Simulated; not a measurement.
MgZnTe2, ordered on the zincblende lattice (P-4m2) with 4 atoms a cell, relaxed with r2SCAN. Space group P-4m2 (No. 115), tetragonal; a = 4.433 Å, c = 6.342 Å in the conventional setting, 31.15 Å³ an atom. Mg has 4 Te at 2.78 Å; Te has 2 Zn at 2.67 Å and 2 Mg at 2.78 Å; Zn has 4 Te at 2.67 Å.

```cif
data_structure
_symmetry_space_group_name_H-M 'P-4m2'
_symmetry_Int_Tables_number 115
_cell_length_a 4.4327
_cell_length_b 4.4327
_cell_length_c 6.3420
_cell_angle_alpha 90.000
_cell_angle_beta 90.000
_cell_angle_gamma 90.000
_cell_volume 124.61
loop_
_atom_site_label
_atom_site_type_symbol
_atom_site_symmetry_multiplicity
_atom_site_Wyckoff_symbol
_atom_site_fract_x
_atom_site_fract_y
_atom_site_fract_z
_atom_site_occupancy
Mg1 Mg 1 a 0.00000 0.00000 0.00000 1
Te1 Te 2 g 0.00000 0.50000 0.26494 1
Zn1 Zn 1 c 0.50000 0.50000 0.50000 1
```

4 runs of the program on this cell differ in the functional (and in the settings that go with it). Levels are in eV from each run's valence top; v1 is the last filled band, c1 the first empty one.

Run A, mean stress +0.3 GPa (compression positive):
```
point     v2     v1    c1    c2
    Γ   0.00   0.00  3.14  3.99
    X  -0.78  -0.65  4.82  5.89
    M  -1.82  -1.71  3.95  3.99
    Z  -0.72  -0.72  4.46  4.95
```

Run B, mean stress 0.0 GPa (compression positive):
```
point     v2     v1    c1    c2
    Γ   0.00   0.00  2.10  2.95
    X  -0.74  -0.60  3.60  4.85
    M  -1.72  -1.59  2.81  2.97
    Z  -0.66  -0.66  3.24  3.87
```

Run C, mean stress +1.0 GPa (compression positive):
```
point     v2     v1    c1    c2
    Γ   0.00   0.00  1.57  2.62
    X  -0.73  -0.58  3.18  4.33
    M  -1.68  -1.55  2.47  2.63
    Z  -0.65  -0.65  2.85  3.48
```

Run D, mean stress +0.4 GPa (compression positive):
```
point     v2     v1    c1    c2
    Γ   0.00   0.00  2.50  3.33
    X  -0.76  -0.63  4.13  5.20
    M  -1.79  -1.68  3.29  3.34
    Z  -0.70  -0.70  3.78  4.28
```

Problem. Match the runs to PBE, r2SCAN, HSE06, PBE0.

Solution. A is PBE0, B is r2SCAN, C is PBE, D is HSE06. In order of the gap: PBE 1.57, r2SCAN 2.10, HSE06 2.50, PBE0 3.14 eV.

No spin polarisation and no zero-point or thermal motion; the cell was built from a prototype and may be hypothetical.

Spin-orbit coupling is left out, which matters wherever the heavy atoms make up the band edges.

The stress of a hybrid is loosely converged in these runs.

The meshes of the hybrids are coarse, so their gaps aren't converged to the digits shown.

Wall times with 4 atoms in the input: PBE band structure, 15 s; r2SCAN single point, 18 s; PBE relaxation, 30 s; r2SCAN relaxation, 65 s; PBE0 single point, 2.4 min; HSE06 single point, 2.4 min. They ran on 2 threads of Arm Neoverse V1. Launch command: `dft run input.yaml --threads 2 --pin off --max-ram 2211MiB --backend cpu --events-out ev --progress --plain --runs-dir out`. Each time covers all that its run computed. The hosts were shared, so the times are rough. The program was a development build.
